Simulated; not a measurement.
# Structure relaxation of Te2As3

The calculation used an electronic-structure code, DFT PBE, scalar-relativistic, plane waves, PAW. Cutoff 420 eV, Γ-centred k mesh, Gaussian smearing, no spin polarisation in the final step.

The start puts Te2As3 on the corundum structure type (R-3c, No. 167), with Te in place of Al, As in place of O, at a guessed volume.

```yaml
crystal:
  lattice:
    - [3.45930, 1.99723, 6.29644]
    - [-3.45930, 1.99723, 6.29644]
    - [0.00000, -3.99445, 6.29644]
  atoms:
    - { symbol: Te, position: [0.85218, 0.85218, 0.85218] }
    - { symbol: Te, position: [0.64782, 0.64782, 0.64782] }
    - { symbol: Te, position: [0.14782, 0.14782, 0.14782] }
    - { symbol: Te, position: [0.35218, 0.35218, 0.35218] }
    - { symbol: As, position: [0.05625, 0.44375, 0.75000] }
    - { symbol: As, position: [0.75000, 0.05625, 0.44375] }
    - { symbol: As, position: [0.44375, 0.75000, 0.05625] }
    - { symbol: As, position: [0.94375, 0.55625, 0.25000] }
    - { symbol: As, position: [0.25000, 0.94375, 0.55625] }
    - { symbol: As, position: [0.55625, 0.25000, 0.94375] }
```

Cell and atoms relax at zero pressure; the relaxation can't lower the symmetry of the start. After a coarse first stage the cell is made exact in the group found at 0.06 Å.

Energies over the elements count from the elements' standard structures at the same level, with no empirical corrections.

What does it relax into?

It keeps R-3c (No. 167). The result has the corundum structure. Conventional cell: a = 6.995 Å, c = 24.129 Å. Around Te lie 3 As at 2.94 Å and 3 As at 3.22 Å; As has 2 As at 2.53 Å, 2 Te at 2.94 Å and 2 Te at 3.22 Å.

```cif
data_structure
_symmetry_space_group_name_H-M 'R-3c:H'
_symmetry_Int_Tables_number 167
_cell_length_a 6.9953
_cell_length_b 6.9953
_cell_length_c 24.1293
_cell_angle_alpha 90.000
_cell_angle_beta 90.000
_cell_angle_gamma 120.000
_cell_volume 1022.55
loop_
_atom_site_label
_atom_site_type_symbol
_atom_site_symmetry_multiplicity
_atom_site_Wyckoff_symbol
_atom_site_fract_x
_atom_site_fract_y
_atom_site_fract_z
_atom_site_occupancy
Te1 Te 12 c 0.00000 0.00000 0.35591 1
As1 As 18 e 0.20911 0.00000 0.25000 1
```

What are its volume, energy, density and gap?

The volume per atom is 34.08 Å³ and the density is 4.68 g/cm³. The energy over the elements is 0.34 eV/atom and the gap on the 6×6×6 mesh is 0 eV (a metal).

The final run used a 6×6×6 mesh on its 10-atom cell and 0.10 eV smearing. For metals, differences of a few meV/atom aren't resolved. Spin–orbit coupling is left out. A structure relaxed within its symmetry needn't be a true minimum. The steps took of the order of 8 core-minutes in all.